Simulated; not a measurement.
A relaxation computed with an electronic-structure code, from input to last step.

```yaml
crystal:
  lattice:
    - [0.0, 3.3482776028, 3.3482776028]
    - [3.3482776028, 0.0, 3.3482776028]
    - [3.3482776028, 3.3482776028, 0.0]
  atoms:
    - { symbol: Si, position: [0.5, 0.5, 0.5] }
    - { symbol: Si, position: [0.25, 0.25, 0.25] }
    - { symbol: Si, position: [0.75, 0.75, 0.75] }
    - { symbol: S, position: [0.0, 0.0, 0.0] }
basis:
  ecutwfc: 420
kpoints:
  mp_grid: { grid: [4, 4, 4] }
hamiltonian:
  xc: pbe
scf:
  occupations: { method: gaussian, width: 0.1 }
  lower_state_search: "off"
output:
  forces: true
  stress: true
  eigenvalues: true
relax:
  adjacent_minimum: "off"
  f_tol: 0.04
  max_steps: 70
  cell: { stress_tol: 0.4 }
```

```bash
dft run input.yaml --threads 1 --pin off --max-ram 2560MiB --backend cpu --events-out ev --progress --plain --runs-dir out
```

Theory: DFT PBE, scalar-relativistic, plane waves, PAW.

Of 6 frames 6 are shown, positions in Å and forces in eV/Å; the SCF threshold varies from step to step. Steps run on the plane waves of an earlier cell, with a Pulay correction in the pressure. The basis is chosen afresh for the last frame, the zero of the energies, and at times for earlier ones too; energy and pressure step there, also at an unchanged geometry.

```xyz
4
Lattice="0.0000 3.3483 3.3483 3.3483 0.0000 3.3483 3.3483 3.3483 0.0000" Properties=species:S:1:pos:R:3:forces:R:3 pbc="T T T" step=1 free_energy_over_end_meV_per_atom=228.27 pressure_GPa=-13.33
Si    3.3483    3.3483    3.3483    0.0000    0.0000    0.0000
Si    1.6741    1.6741    1.6741    0.0000    0.0000    0.0000
Si    5.0224    5.0224    5.0224    0.0000    0.0000    0.0000
S     0.0000    0.0000    0.0000    0.0000    0.0000    0.0000
4
Lattice="0.0000 3.1850 3.1850 3.1850 0.0000 3.1850 3.1850 3.1850 0.0000" Properties=species:S:1:pos:R:3:forces:R:3 pbc="T T T" step=2 free_energy_over_end_meV_per_atom=42.85 pressure_GPa=-7.97
Si    3.1850    3.1850    3.1850    0.0000    0.0000    0.0000
Si    1.5925    1.5925    1.5925    0.0000    0.0000    0.0000
Si    4.7776    4.7776    4.7776    0.0000    0.0000    0.0000
S     0.0000    0.0000    0.0000    0.0000    0.0000    0.0000
4
Lattice="0.0000 3.0177 3.0177 3.0177 0.0000 3.0177 3.0177 3.0177 0.0000" Properties=species:S:1:pos:R:3:forces:R:3 pbc="T T T" step=3 free_energy_over_end_meV_per_atom=11.53 pressure_GPa=5.46
Si    3.0177    3.0177    3.0177    0.0000    0.0000    0.0000
Si    1.5088    1.5088    1.5088    0.0000    0.0000    0.0000
Si    4.5265    4.5265    4.5265    0.0000    0.0000    0.0000
S     0.0000    0.0000    0.0000    0.0000    0.0000    0.0000
4
Lattice="0.0000 3.0814 3.0814 3.0814 0.0000 3.0814 3.0814 3.0814 0.0000" Properties=species:S:1:pos:R:3:forces:R:3 pbc="T T T" step=4 free_energy_over_end_meV_per_atom=0.02 pressure_GPa=-0.56
Si    3.0814    3.0814    3.0814    0.0000    0.0000    0.0000
Si    1.5407    1.5407    1.5407    0.0000    0.0000    0.0000
Si    4.6221    4.6221    4.6221    0.0000    0.0000    0.0000
S     0.0000    0.0000    0.0000    0.0000    0.0000    0.0000
4
Lattice="0.0000 3.0751 3.0751 3.0751 0.0000 3.0751 3.0751 3.0751 0.0000" Properties=species:S:1:pos:R:3:forces:R:3 pbc="T T T" step=5 free_energy_over_end_meV_per_atom=-0.19 pressure_GPa=-0.16
Si    3.0751    3.0751    3.0751    0.0000    0.0000    0.0000
Si    1.5375    1.5375    1.5375    0.0000    0.0000    0.0000
Si    4.6126    4.6126    4.6126    0.0000    0.0000    0.0000
S     0.0000    0.0000    0.0000    0.0000    0.0000    0.0000
4
Lattice="0.0000 3.0751 3.0751 3.0751 0.0000 3.0751 3.0751 3.0751 0.0000" Properties=species:S:1:pos:R:3:forces:R:3 pbc="T T T" step=6 free_energy_over_end_meV_per_atom=0.00 pressure_GPa=-0.18
Si    3.0751    3.0751    3.0751    0.0000    0.0000    0.0000
Si    1.5375    1.5375    1.5375    0.0000    0.0000    0.0000
Si    4.6126    4.6126    4.6126    0.0000    0.0000    0.0000
S     0.0000    0.0000    0.0000    0.0000    0.0000    0.0000
```

The start puts this composition into another compound's structure type, which needn't suit it. At the end the space group is Fm-3m (tolerance 0.05 Å).

The run took 4.4 s on 1 thread of Arm Neoverse V2 (shared host), peak memory 0.29 GiB.

The k mesh is coarse.